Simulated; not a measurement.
Theory: DFT PBE, scalar-relativistic, plane waves, PAW. All cells share a 420 eV cutoff and Γ-centred k meshes spaced at most about 0.3 Å⁻¹ (about 0.25 or finer for metals, 2π included). Cells run with spin keep no moment; the others have no spin polarisation.

Temperature and zero-point effects are left out.

Two relaxed structures of Al₄Ir:

A.

Space group P4/mmm (No. 123). a = 2.905 Å, b = 2.905 Å, c = 9.767 Å, α = 90.00°, β = 90.00°, γ = 90.00°
```tsv
atom	site	symmetry	x	y	z
Al	2g	4mm	0.0000	0.0000	0.1636
Al	2h	4mm	0.5000	0.5000	0.3645
Ir	1c	4/mmm	0.5000	0.5000	0.0000
```

B.

Space group Im-3m (No. 229). a = 5.767 Å, b = 5.767 Å, c = 5.767 Å, α = 90.00°, β = 90.00°, γ = 90.00°
```json
{"atom": "Al", "site": "8c", "symmetry": ".-3m", "x": "0.2500", "y": "0.2500", "z": "0.7500"}
{"atom": "Ir", "site": "2a", "symmetry": "m-3m", "x": "0.0000", "y": "0.0000", "z": "0.0000"}
```

Question: Which form is favoured at zero pressure, and by what margin per atom?

Answer: A is lower, by 86 meV/atom. A has space group P4/mmm (No. 123), 16.5 Å³/atom and no gap on its mesh; B has space group Im-3m (No. 229), 19.2 Å³/atom and no gap. Counting all near atoms (those within 1.25 times the shortest distance at each site; a plus sign parts nearer from farther groups; a slash parts the counts of unlike sites), A has Al 9/12+1, Ir 8+4 and B has Al 2+6, Ir 8. The denser one is the lower, and pressure would at first widen the difference. Both come from invented guesses.

Spin–orbit coupling, which can matter for Ir, is left out. Cells relaxed within their symmetry can be saddle points.
